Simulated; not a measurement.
A crystal relaxed with r2SCAN in a plane-wave code has space group P6_3/mmc (No. 194) and a = 4.270 Å, c = 5.144 Å.

```
atom  site       x       y       z
  Xx    2c  0.3333  0.6667  0.2500
   O    2d  0.6667  0.3333  0.2500
```

The r2SCAN gap is direct at Γ: 3.03 eV. HSE06 gives a direct gap of 4.00 eV at Γ. Meshes: r2SCAN 12×12×6, HSE06 6×6×4. r2SCAN's ε∞ is 3.1 along x and y, 3.2 along z.

**Question.** Which element is Xx?
A. Ba
B. Mg
C. Sr
D. Ca

**Answer.** C. Xx is Sr: SrO built on the h-MgO prototype. Sr is surrounded by 5 O at 2.47–2.57 Å; O is surrounded by 5 Sr at 2.47–2.57 Å.

No spin polarisation and no zero-point or thermal motion; the cell was built from a prototype and may be hypothetical.

The meshes of the hybrids are coarse, so their gaps aren't converged to the digits shown.

Time and hardware: 8 timed runs behind this (inputs of 4 atoms) needed 4.4 s to 2.1 min of wall time each (median 15 s), on 2 threads of Intel Xeon at 2.7 GHz. The hosts were shared, and the program was a development build.
